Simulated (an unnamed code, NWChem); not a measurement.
# Errors in the dipole moment

6 molecules with oxygen; the dipole moment in D, computed less measured. Shapes, held fixed at every level: PBE0-D4/def2-TZVP. No vibrational averaging. Dipoles are compared by magnitude; molecules under 1 D, whose direction can flip, are left out. Programs: unnamed code, NWChem 7.3.0. A level may come from different programs for different species; with the same settings they agree closely. Measured values: NIST CCCBDB.

Levels: A = PBE0/def2-SVP; B = B3LYP-D4/def2-TZVPP; C = wB97M-V/def2-TZVPP.

```csv
molecule,measured,A,B,C
HOF (hypofluorous acid),2.23,-0.21,-0.27,-0.27
SO2 (sulfur dioxide),1.63,+0.12,+0.10,+0.17
H2CO (formaldehyde),2.33,-0.14,-0.02,0.00
SO2F2 (sulfuryl fluoride),1.12,-0.08,+0.01,+0.04
C3H6O (acetone),2.88,-0.01,+0.11,+0.11
C3H6O (propylene oxide),2.01,-0.04,-0.09,-0.08
```

Task: Which level does best on this set, which worst, and which err to one side?

Result: 
| level | kind | mean error | mean absolute error | worst case |
| --- | --- | --- | --- | --- |
| PBE0/def2-SVP | global hybrid | -0.060 | 0.100 | HOF |
| B3LYP-D4/def2-TZVPP | global hybrid | -0.027 | 0.100 | HOF |
| wB97M-V/def2-TZVPP | range-separated hybrid | -0.005 | 0.112 | HOF |

On this set PBE0/def2-SVP has the smallest mean absolute error and wB97M-V/def2-TZVPP the largest. PBE0/def2-SVP is too low in 5 of 6. The levels differ in basis as well as in method. The tabulated value of HOF is in doubt (older tables, estimates, or at odds with other calculations) and kept here. Over the 5 molecules whose values aren't doubted the mean absolute errors are A 0.078; B 0.066; C 0.080. The smallest two are near a tie. The largest two are near a tie. The set is small.

Time and hardware: 28 timed runs behind this, on 1 to 2 threads of various AMD EPYC, Arm Neoverse and Intel Xeon processors (where recorded). Among them: B3LYP-D4/def2-TZVPP single point in the unnamed code (6 runs), 0.41 to 7 s each on 2 threads; PBE0-D4/def2-TZVP vibrational analysis in the unnamed code (6 runs), 3.3 s to 3.2 min each on 2 threads. Some hosts were shared, so the times are rough. The unnamed code was a development build.
